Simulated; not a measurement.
input.yaml

```yaml
crystal:
  lattice:
    - [-1.8007863773, 1.8007863773, 1.8007863773]
    - [1.8007863773, -1.8007863773, 1.8007863773]
    - [1.8007863773, 1.8007863773, -1.8007863773]
  atoms:
    - { symbol: Cd, position: [0.0, 0.0, 0.0] }
hamiltonian:
  xc: pbe
  pseudopotentials:
    kind: paw
    paw:
      Cd: "pseudopotentials/Cd.paw"
basis:
  ecutwfc: 420
  fft_grid_basis: typed
kpoints:
  mp_grid: { grid: [20, 20, 20], shift: [0, 0, 0] }
magnetization:
  spin_polarized: false
scf:
  occupations: { method: fermi_dirac, width: 0.1 }
```

Output

```
Engine: dft, x86_64-unknown-linux-gnu
Pseudopotentials: kind: paw
Pseudopotential: Cd, paw, valence charge 20, recommended cutoff 420 eV (normal) 
Functional definition: PBE
  parameter kappa = 0.804
  parameter beta = 0.06672455060314922
  exchange = pbe_x(kappa = kappa, mu = beta*pi^2/3)
  correlation = pbe_c(beta = beta)
Crystal: 1 atoms, lattice volume = 23.359 Å³
Basis set: ecut = 420 eV, 459 PW (Γ)
Bands: 14, of which v1, the nominal top of the filled ones, is band 10 counted from 1 (9 counted from 0)
Symmetry: 48 space group operations
Space group: Im-3m (ITA 229), of the structure as read, at distance tolerance 2.9e-5 Å
k-points: 256 of 8000
Non-local potential: Cd, projectors of the file, l = 0: 3, l = 1: 2, l = 2: 2, l = 3: 1
PAW form: soft (Blöchl's): semilocal exchange-correlation on the pseudo side does not see the compensation charge
PAW one-centre angular grid: Cd, 590 points (default); XC on 64 Gauss nodes
Initial density: superposition of atomic densities (neutral atoms: chi_scale 0, normalization atom), corrected by the library's trained network
Initial wavefunctions: pseudopotential atomic-orbital guess
Functional: x = pbe(κ = 0.804, μ = 0.2195149727645171), c = pbe(β = 0.06672455060314922)
SCF iter   1: F=—  HF=-8254.402312 eV  |F-HF|=—  |Δ(HF+E_count)|=         —  Δρ=6.16e-4  dr2=7.71e-5  ethr=1.77e-3  ⟨swp⟩=5.2  Hψ=18064  notcnv=0
SCF iter   2: F=—  HF=-8254.402460 eV  |F-HF|=—  |Δ(HF+E_count)|=   1.48e-4  Δρ=3.86e-4  dr2=3.06e-5  ethr=3.85e-7  ⟨swp⟩=2.4  Hψ=7627  notcnv=0
SCF iter   3: F=—  HF=-8254.402471 eV  |F-HF|=—  |Δ(HF+E_count)|=   1.06e-5  Δρ=7.75e-5  dr2=9.78e-7  ethr=1.53e-7  ⟨swp⟩=2.0  Hψ=4815  notcnv=0
iter 4 did not close the SCF: its close was put off for the readings that it lacked (scf_convergence_deferred on its scf_iter line)
SCF iter   4: F=-8254.402471 eV  HF=-8254.402471 eV  |F-HF|=2.81e-8  |Δ(HF+E_count)|=   4.23e-7  Δρ=1.46e-5  dr2=3.16e-8  ethr=4.89e-9  ⟨swp⟩=2.4  Hψ=4798  notcnv=0
iter 5 did not close the SCF: its close was put off for the readings that it lacked (scf_convergence_deferred on its scf_iter line)
SCF iter   5: F=-8254.402471 eV  HF=-8254.402471 eV  |F-HF|=1.02e-9  |Δ(HF+E_count)|=   2.90e-8  Δρ=2.81e-6  dr2=1.29e-9  ethr=1.58e-10  ⟨swp⟩=2.6  Hψ=5146  notcnv=0
SCF iter   6: F=-8254.402471 eV  HF=-8254.402471 eV  |F-HF|=1.56e-10  |Δ(HF+E_count)|=   1.18e-9  Δρ=9.95e-7  dr2=1.91e-10  ethr=6.44e-12  ⟨swp⟩=1.0  Hψ=9693  notcnv=0
SCF 1 converged in 6 iterations: F = -8254.402471 eV  dr2 = 1.91e-10
SCF converged after 6 iterations
Free energy (F): -8254.402471 eV
Harris-Foulkes:  -8254.402471 eV  (|F-HF|=1.56e-10)
Internal energy: -8254.390009 eV  (E = F + TS)
E sigma→0 (E₀):  -8254.396240 eV
Entropy (-TS):   -0.012462 eV (-12.462 meV/atom)
Fermi energy:    13.255850 eV
--- Per-component energies (eV) ---
  E_band       = -418.947647
  E_kinetic    = 504.690031
  E_local      = -3048.840635  (includes V_loc(G=0)·N_el)
  E_nonlocal   = 32.160203
  E_hartree    = 1426.850147
  E_xc         = -176.876915
  E_vxc        = -221.813272  (∫ρ·V_xc dr)
  E_paw        = -4082.329101  (= ΣΔE_a)
  E_vpaw       = -538.843287  (= ΣTr[D̂ρ^β])
  E_aug_tail   = 0.000014  (compensation charges beyond the density's cutoff)
  E_ewald      = -2910.043753
  E_smearing   = -0.012462  (= −TS)
  E_closure    = -0.000000  (closes the sum)
  Σ components = -8254.402471   (vs F -8254.402471, Δ=0.00e0)
```

Run time: the run behind this took 4.2 s of wall time on one thread (processor not recorded). The program was a development build.
